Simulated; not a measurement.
Level of theory: DFT PBE, scalar-relativistic, plane waves, PAW. Settings: cutoff 420 eV, Γ-centred meshes spaced at most about 0.3 Å⁻¹, and about 0.25 Å⁻¹ or finer for metals (2π included), Gaussian smearing. No spin polarisation in the final relaxations.

These are static total energies at zero pressure.

Compare these two cells of ZnGe2N3, each relaxed at this level.

A.

```xyz
6
Lattice="3.4993 0.0000 0.0000 -1.7496 3.0305 0.0000 0.0000 0.0000 7.2595" Properties=species:S:1:pos:R:3 pbc="T T T"
Zn    0.0000    0.0000    3.6298
Ge    1.7496    1.0102    5.8755
Ge    1.7496    1.0102    1.3840
N     0.0000    0.0000    0.0000
N     0.0000    2.0203    3.6298
N     0.0000    2.0203    0.0000
```

B.

```xyz
6
Lattice="5.9987 0.0000 0.0000 -2.9994 5.1951 0.0000 0.0000 0.0000 3.6858" Properties=species:S:1:pos:R:3 pbc="T T T"
Zn    0.0000    0.0000    0.0000
Ge    0.0000    3.4634    1.8429
Ge    2.9994    1.7317    1.8429
N     2.9994    0.0000    1.8429
N    -1.4997    2.5975    1.8429
N     1.4997    2.5975    1.8429
```

Task: Which would you expect to be lower, and how large is the difference?

Result: B is lower, by 0.30 eV/atom. A has space group P-6m2 (No. 187), 12.8 Å³/atom and no gap on its mesh; B has space group P6/mmm (No. 191), 19.1 Å³/atom and no gap. Counting N atoms around Ge and Zn (those within 1.25 times the shortest such distance or 1.15 times the sum of covalent radii; a plus sign parts nearer from farther groups; the shortest distance is added where it is long for a bond), A has Zn 3, Ge 6+3 from 2.4 Å and B has Zn 12 from 3.5 Å, Ge 3. The lower one is the more open, so pressure narrows the difference. Even the lower one lies +1.09 eV/atom against the reference forms of the elements (uncorrected), so neither is stable at this level. Both come from invented guesses. A third cell relaxed alike, in P-3m1, lies 0.71 eV/atom below the lower of the two.

Weakly bound directions are ill-defined at this level, which has no dispersion term (P6/mmm), and this can change margins and order among such cells. In P-6m2, P6/mmm an odd number of electrons in the primitive cell allows no gap without spin; a larger cell or a magnetic state could open one. A magnetic state wasn't ruled out in cells without spin, among them P6/mmm. Cells relaxed within their symmetry can be saddle points.

Time and hardware: 3 of the runs behind this (PBE cell relaxation; inputs of 6 atoms) took 14 to 68 s of wall time each, on one thread of Intel Xeon 6975P-C (Granite Rapids). Launch command: `dft run input.yaml --threads 1 --pin off --max-ram 2560MiB --backend cpu --events-out ev --progress --plain --runs-dir out`. The hosts were shared with other jobs. The program was a development build.
